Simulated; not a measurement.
The calculation used an electronic-structure code, DFT PBE, scalar-relativistic, plane waves, PAW. All cells share a 420 eV cutoff and Γ-centred k meshes spaced at most about 0.3 Å⁻¹ (about 0.25 or finer for metals, 2π included). No spin polarisation.

All energies are static (0 K, no zero-point motion).

Task: Which of these relaxed structures of Ge4MoW is the lowest in energy?
A.

```xyz
6
Lattice="3.3398 0.0000 0.0000 0.0000 3.3398 0.0000 0.0000 0.0000 8.2882" Properties=species:S:1:pos:R:3 pbc="T T T"
Ge    0.0000    0.0000    5.4929
Ge    1.6699    1.6699    1.3381
Ge    0.0000    0.0000    2.7953
Ge    1.6699    1.6699    6.9501
Mo    0.0000    0.0000    0.0000
W     1.6699    1.6699    4.1441
```

B.

```xyz
12
Lattice="3.4815 0.0000 0.0000 0.0000 6.4190 0.0000 0.0000 0.0000 8.6212" Properties=species:S:1:pos:R:3 pbc="T T T"
Ge    1.7408    5.6880    3.9603
Ge    0.0000    0.7310    8.2709
Ge    1.7408    2.4653    0.3557
Ge    0.0000    3.9537    4.6663
Ge    1.7408    5.2125    7.4733
Ge    0.0000    1.2065    3.1627
Ge    1.7408    2.0031    5.4493
Ge    0.0000    4.4159    1.1387
Mo    1.7408    6.4166    1.4739
Mo    0.0000    0.0024    5.7845
W     1.7408    3.2109    2.8405
W     0.0000    3.2081    7.1511
```

Result: B. The other, A, lies 25 meV/atom higher. Forms: B Pmn2_1; A P4/mmm. Counting Ge atoms around Mo and W (those within 1.25 times the shortest such distance or 1.15 times the sum of covalent radii, 1.27 where that leaves under three): B has Mo 9, W 9; A has Mo 10, W 10. B holds Ge–Ge chains (shortest 2.56 Å); in A the shortest Ge–Ge distance is 2.68 Å, near bonding range too. Both come from invented guesses. Shaken at random and relaxed again, A came back. Shaken at random and relaxed again, B came back.

For metals, differences of a few meV/atom aren't resolved. These runs have no spin–orbit coupling, which can matter for W. Cells without such a test can be saddle points. Some types were kept out of the candidates beforehand, so the set may lack a known form.
